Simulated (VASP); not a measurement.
Here is a VASP 6.6.1 calculation.

File INCAR:

```
PREC = Accurate ; ENCUT = 520
EDIFF = 1E-6 ; ISMEAR = 1
SIGMA = 0.1 ; LREAL = F
LASPH = T ; NELM = 100
ALGO = Fast ; ISIF = 2
LWAVE = F ; LCHARG = T
GGA = PE ; LVHAR = T
NBANDS = 30 ; KPAR = 2
```

The input KPOINTS:

```
regular mesh
0
Gamma
  19 19 6
```

File POSCAR:

```
Re                                      
1.0
    2.7757631600      0.0000000000      0.0000000000
   -1.3878815800      2.4038813900      0.0000000000
    0.0000000000      0.0000000000     13.5373971390
  Re            
     6
Direct
     0.0000000000000000    0.0000000000000000    0.0000000000000000
     0.3333330000000032    0.6666669999999968    0.1666666699999979
     0.6666669999999968    0.3333330000000032    0.3333333300000021
     0.0000000000000000    0.0000000000000000    0.5000000000000000
     0.3333330000000032    0.6666669999999968    0.6666666699999979
     0.6666669999999968    0.3333330000000032    0.8333333300000021
```

Potentials or basis: VASP PAW PBE potentials, release 64 (Re).

The run is started by

```sh
$ cat potpaw_PBE.64/Re/POTCAR > POTCAR
$ mpirun -np 2 vasp_std > vasp.out
```

Problem. What does it give for the band gap on the k mesh?

Solution. None (metal or under the smearing width).

Problem. What does it give for the pressure?

Solution. -1.9 GPa.

Stress tensor (GPa, compression positive):
```
-2.74  0.00  0.00
 0.00 -2.74  0.00
 0.00  0.00 -0.28
```

The run has no spin-orbit coupling, so splittings on Re are missing.

Timing: the PBE single point behind this (6 atoms in its input) took 8.3 min (wall time) on 2 MPI ranks of Intel Xeon 6975P-C (Granite Rapids). The host was shared with other jobs, which can slow a run.
